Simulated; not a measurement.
A run on AlGa3N4, ordered on the zincblende lattice (Amm2) with 8 atoms a cell left the output below. The cell was relaxed beforehand with r2SCAN.

The cell given to it:
```xyz
8
Lattice="3.1587 0.0000 0.0000 0.0000 3.1587 4.4635 0.0000 -3.1587 4.4635" Properties=species:S:1:pos:R:3 pbc="T T T"
Al    0.0000    0.0000    0.0031
Ga    1.5793   -1.5767    2.2320
Ga    1.5793    1.5767    2.2320
Ga    0.0000    0.0000    4.4604
N     1.5793    0.0000    1.0687
N     0.0000   -1.6124    3.3714
N     0.0000    1.6124    3.3714
N     1.5793    0.0000    5.5784
```

The log, with set-up remarks and timings taken out:
```
scf.n_extra_bands = 6 over 31 filled bands (N_el = 62.0): the run solves 37 bands
Functional definition: PBE0
Crystal: 8 atoms, lattice volume = 89.069 Å³
Basis set: ecut = 420 eV, 1723 PW (Γ)
Symmetry: 4 space group operations
Space group: Amm2 (ITA 38)
k-points: 21 of 64 (time reversal used)
Exchange kernel: α = 0.2500, full range, Wigner–Seitz truncation, v(0) = 10671.3102 eV·Å³, q-mesh 4×4×4
hybrid outer 1: dexx = +3.888e-2 eV, tail = 1.26e-4 eV
hybrid outer 2: dexx = +2.294e-6 eV, tail = 5.35e-8 eV, Δε = 3.87e-3 eV, ΔF = 1.85e-3 eV/Å
hybrid SCF converged: 2 outer / 11 inner (+3 warm-up)
Free energy (F): -13430.333972 eV
Fermi energy:    7.924817 eV
--- Forces (eV/Å), atoms counted from 1 ---
  atom   1  Al      0.00000      0.00000    -0.02939
  atom   2  Ga      0.00000    -0.04079      0.00044
  atom   3  Ga      0.00000      0.04079      0.00044
  atom   4  Ga      0.00000      0.00000      0.02575
  atom   5  N       0.00000      0.00000      0.02834
  atom   6  N       0.00000      0.02273    -0.01266
  atom   7  N       0.00000    -0.02273    -0.01266
  atom   8  N       0.00000      0.00000    -0.00018
--- Stress (GPa, compression-positive) ---
       -0.070550       0.000000       0.000000
        0.000000      -0.377746       0.000000
        0.000000       0.000000      -0.475359
  P = ⅓ Tr σ = -0.3079 GPa (-3.079 kbar)
--- Band table (eV; the first three rows and the last of 21) ---
  k-point 0: bands = […, 6.7898, 6.9892, 7.0619, 7.8894, 7.8968, 7.9248, 12.1537, 13.1572, 15.0567, 15.5804, …]
  k-point 1: bands = […, 6.4332, 6.5412, 6.9928, 7.0580, 7.7673, 7.7730, 13.2520, 13.9626, 15.1954, 16.2070, …]
  k-point 2: bands = […, 5.8294, 6.0224, 7.1394, 7.1941, 7.5592, 7.5830, 14.5251, 14.7224, 15.5477, 15.5771, …]
  k-point 20: bands = […, 5.1736, 5.1944, 6.7933, 6.8794, 7.0128, 7.0687, 13.0734, 13.1035, 15.0434, 15.4857, …]
```

The file bands.tsv (bands near the Fermi energy, numbered from 0, rounded):
```tsv
# k_distance	band_26	band_27	band_28	band_29	band_30	band_31	band_32	band_33	band_34
# fermi_ev = 7.924817
# [0, 0, 0] at k_distance = 0.000000
# [0, 0.5, 0.5] at k_distance = 0.703841
# [0, 0.6247957936, 0.3752042064] at k_distance = 0.952077
# [0, 0.3752042064, -0.3752042064] at k_distance = 1.814338
# [0.5, 0, 0] at k_distance = 3.057805
# [0.5, 0.3752042064, -0.3752042064] at k_distance = 3.804138
# [0.5, 0.6247957936, 0.3752042064] at k_distance = 4.666399
# [0.5, 0.5, 0.5] at k_distance = 4.914635
# [0, 0.5, 0] at k_distance = 6.080970
# levels_relative_to = fermi_ev
0.000	-0.936	-0.863	-0.035	-0.028	0.000	4.229	5.232	7.132	7.656
0.704	-1.701	-1.405	-1.389	-1.078	-0.956	6.916	7.045	9.222	9.334
0.952	-1.623	-1.525	-1.417	-1.330	-0.522	7.295	7.397	7.947	8.384
1.814	-1.623	-1.525	-1.417	-1.330	-0.522	7.295	7.397	7.947	8.384
3.058	-3.729	-3.388	-3.381	-1.173	-0.936	8.204	8.210	9.240	9.393
3.804	-2.768	-1.801	-1.644	-1.219	-1.110	5.694	5.714	7.861	8.243
4.666	-2.768	-1.801	-1.644	-1.219	-1.110	5.694	5.714	7.861	8.243
4.915	-2.730	-1.132	-1.045	-0.912	-0.856	5.149	5.179	7.119	7.561
6.081	-1.902	-0.785	-0.731	-0.366	-0.342	6.600	6.798	7.623	7.652
```
In order the rows are Γ, Y, C₀, Σ₀, Z, A₀, E₀, T, S.

Problem. What input produced it? Give the YAML.

Solution.
```yaml
crystal:
  # lattice and atoms as above
kpoints:
  mp_grid: { grid: [4, 4, 4] }
  band_path:
    path:
      - [0.0, 0.0, 0.0]
      - [0.0, 0.5, 0.5]
      - [0.0, 0.6247957936, 0.3752042064]
      - [0.0, 0.3752042064, -0.3752042064]
      - [0.5, 0.0, 0.0]
      - [0.5, 0.3752042064, -0.3752042064]
      - [0.5, 0.6247957936, 0.3752042064]
      - [0.5, 0.5, 0.5]
      - [0.0, 0.5, 0.0]
    npoints: 1
hamiltonian:
  xc: pbe0
scf:
  occupations: { method: fixed }
  n_extra_bands: 6
output:
  forces: true
  stress: true
  eigenvalues: true
```
The exchange loop shows exact exchange. A single point prints forces and stress when the output block asks for them. Keys that aren't typed take their defaults; thresholds and the kind of smearing can't be read off these lines.

Problem. What wall time did it need on 1 × NVIDIA H100 80GB HBM3 with 2 threads of AMD EPYC 7R13 Processor (Zen 3), with other jobs on the host, load about 1.3 per core, and what peak of host memory did it reach?

Solution. About 36 s, with a peak of 2.5 GiB.

No spin polarisation. The prototype was imposed, so other structures may be more stable.

The stress of a hybrid is loosely converged in these runs.
